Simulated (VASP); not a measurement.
# H on Co(0001): binding against coverage, part 7 of 12

Aim: adsorption energy and work function of H on Co(0001) from low coverage to a full layer.

VASP 6.6.1, plane waves and PAW; the level of theory is named at each step.

Still holding for the runs below: The magnetic state follows from one typed start and may not be the lowest.

So far. Step 12 (The vacuum level with the adsorbate, coverage 1/4 …): The vacuum level lies 4.89 eV above the Fermi level at the upper face; the two faces differ by 0.07 eV, the step that the slab's dipole of -0.008 e·Å makes.

### Step 13. Relaxing the adsorbate, coverage 2/4, k-mesh 6×6×1

Level of this step: PBE, spin-polarised from a ferromagnetic start; plane waves and PAW (Co, H) (VASP).

System of this step: Co8H (Co(0001)). The cell holds 18 atoms: 16 Co and 2 H. Cell: a = 4.976 Å, b = 4.976 Å, c = 21.037 Å, α = 90.0°, β = 90.0°, γ = 60.0°. It derives from Co. 2 H over fcc sites of a 2 x 2 cell of Co(0001). Vacuum lies along c.

Input file INCAR:

```
SYSTEM = Co8H
PREC = Normal
ENCUT = 320
EDIFF = 1E-05
NELM = 120
ISMEAR = 1
SIGMA = 0.15
LREAL = Auto
ALGO = Fast
GGA = PE
NBANDS = 119
ISPIN = 2
MAGMOM = 2 2 2 2 2 2 2 2 2 2 2 2 2 2 2 2 0 0
LASPH = .TRUE.
LMAXMIX = 4
LORBIT = 11
LWAVE = .FALSE.
LCHARG = .FALSE.
KPAR = 4
NCORE = 2
IBRION = 2
NSW = 45
ISIF = 2
EDIFFG = -0.03
POTIM = 0.4
MAXMIX = 40
IDIPOL = 3
LDIPOL = .TRUE.
DIPOL = 0.5 0.5 0.52
```

Input file POSCAR:

```
Co8H
1.0
    4.9760102422      0.0000000000      0.0000000000
    2.4880051211      4.3093512792      0.0000000000
    0.0000000000      0.0000000000     21.0369379516
Co H
16 2
Selective dynamics
Direct
    0.8333333300      0.3333333300      0.3565157600  F F F
    0.3333333300      0.3333333300      0.3565157600  F F F
    0.8333333300      0.8333333300      0.3565157600  F F F
    0.3333333300      0.8333333300      0.3565157600  F F F
    0.0000000000      0.0000000000      0.4521719200  F F F
    0.5000000000      0.0000000000      0.4521719200  F F F
    0.0000000000      0.5000000000      0.4521719200  F F F
    0.5000000000      0.5000000000      0.4521719200  F F F
    0.8333333300      0.3333333300      0.5501126000  T T T
    0.3333333300      0.3333333300      0.5501126000  T T T
    0.8333333300      0.8333333300      0.5501126000  T T T
    0.3333333300      0.8333333300      0.5501126000  T T T
    0.0000000000      0.0000000000      0.6425013900  T T T
    0.5000000000      0.0000000000      0.6425013900  T T T
    0.0000000000      0.5000000000      0.6425013900  T T T
    0.5000000000      0.5000000000      0.6425013900  T T T
    0.1666666700      0.1666666700      0.6805297400  T T T
    0.6666666700      0.1666666700      0.6805297400  T T T
```

Input file KPOINTS:

```
Automatic mesh
0
Gamma
6 6 1
0 0 0
```

Potentials, in the order of the species: Co and H (PBE family, release 64).

Command:

```console
> mpirun -np 8 vasp_std
```

Output:

```text
[banner, memory and clock lines left out]
running    8 mpi-ranks, on    1 nodes
[...]
LDA part: xc-table for (Slater+PW92), standard interpolation
 POSCAR, INCAR and KPOINTS ok, starting setup
[...]
entering main loop
       N       E                     dE             d eps       ncg     rms          rms(c)
DAV:   1     0.955236679330E+03    0.95524E+03   -0.47287E+04  6204   0.921E+02
DAV:   2    -0.445736213325E+02   -0.99981E+03   -0.91874E+03  6188   0.260E+02
DAV:   3    -0.128995033346E+03   -0.84421E+02   -0.76463E+02  6667   0.103E+02
DAV:   4    -0.131122034055E+03   -0.21270E+01   -0.21177E+01  6770   0.191E+01
[...]
RMM:  41    -0.114631329007E+03   -0.19703E-04   -0.16498E-06  3557   0.279E-03    0.112E-02
RMM:  42    -0.114631346304E+03   -0.17297E-04   -0.69249E-07  2717   0.201E-03    0.877E-03
RMM:  43    -0.114631355654E+03   -0.93496E-05   -0.50602E-07  2679   0.184E-03
   1 F= -.11463136E+03 E0= -.11462647E+03  d E =-.114631E+03  mag=    26.5902
[... from here on, the cycles between the ionic steps are left out ...]
   2 F= -.11470527E+03 E0= -.11470024E+03  d E =-.739157E-01  mag=    26.6154
   3 F= -.11472334E+03 E0= -.11471858E+03  d E =-.919805E-01  mag=    26.6305
   4 F= -.11473802E+03 E0= -.11473304E+03  d E =-.146799E-01  mag=    26.6353
   5 F= -.11474923E+03 E0= -.11474397E+03  d E =-.258958E-01  mag=    26.6444
   6 F= -.11475598E+03 E0= -.11475088E+03  d E =-.674987E-02  mag=    26.6624
   7 F= -.11475821E+03 E0= -.11475330E+03  d E =-.898191E-02  mag=    26.6763
   8 F= -.11476053E+03 E0= -.11475556E+03  d E =-.231438E-02  mag=    26.6929
   9 F= -.11476258E+03 E0= -.11475753E+03  d E =-.436897E-02  mag=    26.7331
  10 F= -.11476301E+03 E0= -.11475795E+03  d E =-.479989E-02  mag=    26.7531
  11 F= -.11476493E+03 E0= -.11475989E+03  d E =-.191781E-02  mag=    26.7817
  12 F= -.11476549E+03 E0= -.11476046E+03  d E =-.247199E-02  mag=    26.7986
  13 F= -.11476555E+03 E0= -.11476057E+03  d E =-.253487E-02  mag=    26.8325
  14 F= -.11476569E+03 E0= -.11476069E+03  d E =-.268108E-02  mag=    26.8149
  15 F= -.11476623E+03 E0= -.11476125E+03  d E =-.536035E-03  mag=    26.8338
 trial-energy change:   -0.000536  1 .order   -0.000522   -0.001360    0.000316
 step:   2.3012(harm=  2.3012)  dis= 0.00528  next Energy=  -114.766247 (dE=-0.552E-03)
 reached required accuracy - stopping structural energy minimisation
```

Elapsed: 26 min, on 8 MPI ranks of AMD EPYC 7R43, shared host; peak memory 2.5 GiB.

Parts of OUTCAR (step 13):

```text
  Total       -3.9905709     -4.7191282     -3.7747614      0.0000000     -0.0477420      0.0000000
  in kB      -14.1732656    -16.7608741    -13.4067773      0.0000000     -0.1695645      0.0000000
  external PRESSURE =     -14.7803057 kB  Pullay stress =       0.0000000 kB

 POSITION                                       TOTAL-FORCE (eV/Angst)
 -----------------------------------------------------------------------------------
      4.97601      1.43645      7.50000        -0.000000     -0.001737      0.347018
      2.48801      1.43645      7.50000        -0.000000     -0.001737      0.347018
      6.22001      3.59113      7.50000        -0.000000     -0.000771      0.406571
      3.73201      3.59113      7.50000        -0.000000     -0.000771      0.406571
      0.00000      0.00000      9.51231        -0.000000     -0.027589     -0.354735
      2.48801      0.00000      9.51231        -0.000000     -0.027589     -0.354735
      1.24400      2.15468      9.51231         0.000000      0.037419     -0.398136
      3.73201      2.15468      9.51231         0.000000      0.037419     -0.398136
      4.97601      1.43647     11.57369        -0.000000     -0.007070      0.000768
      2.48801      1.43647     11.57369        -0.000000     -0.007070      0.000768
      6.22001      3.59404     11.57040        -0.000000      0.000849      0.014749
      3.73201      3.59404     11.57040        -0.000000      0.000849      0.014749
      2.48801      4.30809     13.55671        -0.000000     -0.014569     -0.022460
      4.97601      4.30809     13.55671        -0.000000     -0.014569     -0.022460
[...]
-----------------------------------------------------------------------------------
    total drift:                                0.000013      0.012028      0.036466

  FREE ENERGIE OF THE ION-ELECTRON SYSTEM (eV)
  ---------------------------------------------------
  free  energy   TOTEN  =      -114.7662308788 eV

  energy  without entropy=     -114.7512902787  energy(sigma->0) =     -114.76125068

 magnetization (x)
# of ion       s       p       d       tot
------------------------------------------
    1       -0.008  -0.035   1.828   1.786
    2       -0.008  -0.035   1.828   1.786
    3       -0.009  -0.036   1.820   1.774
    4       -0.009  -0.036   1.820   1.774
    5       -0.012  -0.047   1.756   1.697
    6       -0.012  -0.047   1.756   1.697
    7       -0.013  -0.047   1.779   1.719
    8       -0.013  -0.047   1.779   1.719
    9       -0.012  -0.050   1.792   1.731
   10       -0.012  -0.050   1.792   1.731
   11       -0.010  -0.047   1.722   1.665
   12       -0.010  -0.047   1.722   1.665
   13       -0.007  -0.027   1.507   1.474
[...]
--------------------------------------------------
tot         -0.190  -0.639  27.888  27.060

[... 2 parts as in an earlier step ...]

[... 2 further parts left out ...]
[key lines of the parts left out:]
E-fermi :   1.1015
```

The run keeps the 2 symmetry operations of its start, so it cannot find a distortion of lower symmetry.

Step by step:

```csv
step,energy less that of the first step (eV),largest force (eV/Å)
1,0.0000,0.7803
2,-0.0739,0.4715
3,-0.0920,0.2481
4,-0.1067,0.1996
5,-0.1179,0.1847
6,-0.1246,0.1149
7,-0.1269,0.0950
8,-0.1292,0.0630
9,-0.1312,0.0787
10,-0.1317,0.0958
11,-0.1336,0.0589
12,-0.1341,0.0415
13,-0.1342,0.0666
14,-0.1343,0.0521
15,-0.1349,0.0268
```

The atoms that moved most (Å):

```csv
atom,dx,dy,dz,length
H18,0.000,-0.030,0.172,0.175
H17,0.000,-0.030,0.172,0.175
Co14,0.000,-0.001,0.040,0.040
Co13,0.000,-0.001,0.040,0.040
Co16,0.000,0.018,0.002,0.018
Co15,0.000,0.018,0.002,0.018
```

The relaxed structure:

```xyz
18
Lattice="4.9760 0.0000 0.0000 2.4880 4.3094 0.0000 0.0000 0.0000 21.0369" Properties=species:S:1:pos:R:3
Co    4.9760    1.4365    7.5000
Co    2.4880    1.4365    7.5000
Co    6.2200    3.5911    7.5000
Co    3.7320    3.5911    7.5000
Co    0.0000    0.0000    9.5123
Co    2.4880    0.0000    9.5123
Co    1.2440    2.1547    9.5123
Co    3.7320    2.1547    9.5123
Co    4.9760    1.4365   11.5737
Co    2.4880    1.4365   11.5737
Co    6.2200    3.5940   11.5704
Co    3.7320    3.5940   11.5704
Co    0.0000   -0.0013   13.5567
Co    2.4880   -0.0013   13.5567
Co    1.2440    2.1730   13.5179
Co    3.7320    2.1730   13.5179
H     1.2440    0.6883   14.4886
H     3.7320    0.6883   14.4886
```

The run ended after 15 ionic steps, 0.135 eV below its first step, once the forces on the free atoms met EDIFFG = -0.03.

### Step 14. The vacuum level with the adsorbate, coverage 2/4, k-mesh 6×6×1

Edit INCAR of step 13 so:

```diff
@@ -3,3 +3,3 @@
 ENCUT = 320
-EDIFF = 1E-05
+EDIFF = 1E-06
 NELM = 120
@@ -20,10 +20,6 @@
 NCORE = 2
-IBRION = 2
-NSW = 45
-ISIF = 2
-EDIFFG = -0.03
-POTIM = 0.4
-MAXMIX = 40
 IDIPOL = 3
 LDIPOL = .TRUE.
-DIPOL = 0.5 0.5 0.52
+DIPOL = 0.5 0.5 0.521
+LVHAR = .TRUE.
+LVACPOTAV = .TRUE.
```

Input file POSCAR:

```
Co8H
1.0
    4.9760102422      0.0000000000      0.0000000000
    2.4880051211      4.3093512792      0.0000000000
    0.0000000000      0.0000000000     21.0369379516
Co H
16 2
Selective dynamics
Direct
    0.8333333300      0.3333333300      0.3565157600  F F F
    0.3333333300      0.3333333300      0.3565157600  F F F
    0.8333333300      0.8333333300      0.3565157600  F F F
    0.3333333300      0.8333333300      0.3565157600  F F F
    0.0000000000      0.0000000000      0.4521719200  F F F
    0.5000000000      0.0000000000      0.4521719200  F F F
    0.0000000000      0.5000000000      0.4521719200  F F F
    0.5000000000      0.5000000000      0.4521719200  F F F
    0.8333312938      0.3333374024      0.5501603731  T T T
    0.3333312938      0.3333374024      0.5501603731  T T T
    0.8329957025      0.8340085850      0.5500041862  T T T
    0.3329957025      0.8340085850      0.5500041862  T T T
    0.0001463087      0.9997073827      0.6444242979  T T T
    0.5001463087      0.9997073827      0.6444242979  T T T
    0.9978704814      0.5042590372      0.6425794080  T T T
    0.4978704814      0.5042590372      0.6425794080  T T T
    0.1701347437      0.1597305227      0.6887211434  T T T
    0.6701347437      0.1597305227      0.6887211434  T T T
```

KPOINTS is that of step 13.

Command:

```console
> mpirun -np 8 vasp_std
```

Output:

```text
[... set-up lines as in an earlier step ...]
 entering main loop
       N       E                     dE             d eps       ncg     rms          rms(c)
DAV:   1     0.951507427308E+03    0.95151E+03   -0.47239E+04  6204   0.921E+02
DAV:   2    -0.456027778069E+02   -0.99711E+03   -0.91603E+03  6188   0.259E+02
DAV:   3    -0.129133224286E+03   -0.83530E+02   -0.75564E+02  6673   0.103E+02
DAV:   4    -0.131230128707E+03   -0.20969E+01   -0.20875E+01  6785   0.190E+01
[...]
RMM:  43    -0.114766239823E+03   -0.65333E-05   -0.31634E-07  5021   0.185E-03    0.478E-03
RMM:  44    -0.114766241514E+03   -0.16913E-05   -0.13020E-07  4853   0.136E-03    0.306E-03
RMM:  45    -0.114766242156E+03   -0.64147E-06   -0.53841E-08  4584   0.914E-04
 [... a notice as in an earlier step ...]

   1 F= -.11476624E+03 E0= -.11476126E+03  d E =-.149446E-01  mag=    26.8321
```

Elapsed: 7.9 min, on 8 MPI ranks; peak memory 2.5 GiB; 50 min of CPU time.

From OUTCAR (step 14):

```text
  Total       -3.8499843     -4.5780890     -3.6298699      0.0000000     -0.0485482      0.0000000
  in kB      -13.6739458    -16.2599470    -12.8921678      0.0000000     -0.1724281      0.0000000
  external PRESSURE =     -14.2753535 kB  Pullay stress =       0.0000000 kB

 POSITION                                       TOTAL-FORCE (eV/Angst)
 -----------------------------------------------------------------------------------
      4.97601      1.43645      7.50000         0.000000     -0.001712      0.347708
      2.48801      1.43645      7.50000         0.000000     -0.001712      0.347708
      6.22001      3.59113      7.50000         0.000000     -0.000781      0.407333
      3.73201      3.59113      7.50000         0.000000     -0.000781      0.407333
      0.00000      0.00000      9.51231         0.000000     -0.027530     -0.354467
      2.48801      0.00000      9.51231         0.000000     -0.027530     -0.354467
      1.24400      2.15468      9.51231         0.000000      0.037339     -0.397797
      3.73201      2.15468      9.51231         0.000000      0.037339     -0.397797
      4.97601      1.43647     11.57369        -0.000000     -0.007532      0.000170
      2.48801      1.43647     11.57369        -0.000000     -0.007532      0.000170
      6.22001      3.59404     11.57040         0.000000      0.001387      0.014672
      3.73201      3.59404     11.57040         0.000000      0.001387      0.014672
      2.48801      4.30809     13.55671        -0.000000     -0.014954     -0.023569
      4.97601      4.30809     13.55671        -0.000000     -0.014954     -0.023569
[...]
-----------------------------------------------------------------------------------
    total drift:                                0.000016      0.011945      0.030026

  FREE ENERGIE OF THE ION-ELECTRON SYSTEM (eV)
  ---------------------------------------------------
  free  energy   TOTEN  =      -114.7662421556 eV

  energy  without entropy=     -114.7512975200  energy(sigma->0) =     -114.76126061

 magnetization (x)
# of ion       s       p       d       tot
------------------------------------------
    1       -0.008  -0.035   1.828   1.786
    2       -0.008  -0.035   1.828   1.786
    3       -0.009  -0.036   1.820   1.774
    4       -0.009  -0.036   1.820   1.774
    5       -0.012  -0.047   1.756   1.697
    6       -0.012  -0.047   1.756   1.697
    7       -0.013  -0.047   1.779   1.719
    8       -0.013  -0.047   1.779   1.719
    9       -0.012  -0.050   1.792   1.730
   10       -0.012  -0.050   1.792   1.730
   11       -0.010  -0.047   1.722   1.665
   12       -0.010  -0.047   1.722   1.665
   13       -0.007  -0.027   1.507   1.474
[...]
--------------------------------------------------
tot         -0.190  -0.639  27.888  27.060

[... 2 parts as in an earlier step ...]

[... 1 further part left out ...]
[key lines of the parts left out:]
E-fermi :   1.1017
```

At the end the adsorbate's closest contact with the slab is H-Co at 1.70 Å, 1.42 Å to the side of the slab's atom, and its lowest atom lies 0.93 Å above the highest atom of the slab.

The vacuum level lies 4.91 eV above the Fermi level at the upper face; the two faces differ by 0.05 eV, the step that the slab's dipole of -0.007 e·Å makes.

The program found no field-free point at its default tolerance, but its printed level agrees with the flat part of the planar average.

(Part 7 of 12 ends here.)

[Lines on the potential files, build, host, timing and source positions are cut from VASP's logs without a mark.]

[Logs are printed without paths, hosts, clocks, repeated set-up lines and the standing remarks that a program may print on its own settings, such as how far it seeks lower states.]

[Hosts, paths, dates, database ids (printed as entryN), source tags and the programs' standing remarks are cut or masked in the printed files.]

[Runs that stopped without an error message from VASP are left out.]

[In band tables of VASP the shares of atoms and orbitals are scaled to a sum of 1 inside the atoms' spheres.]
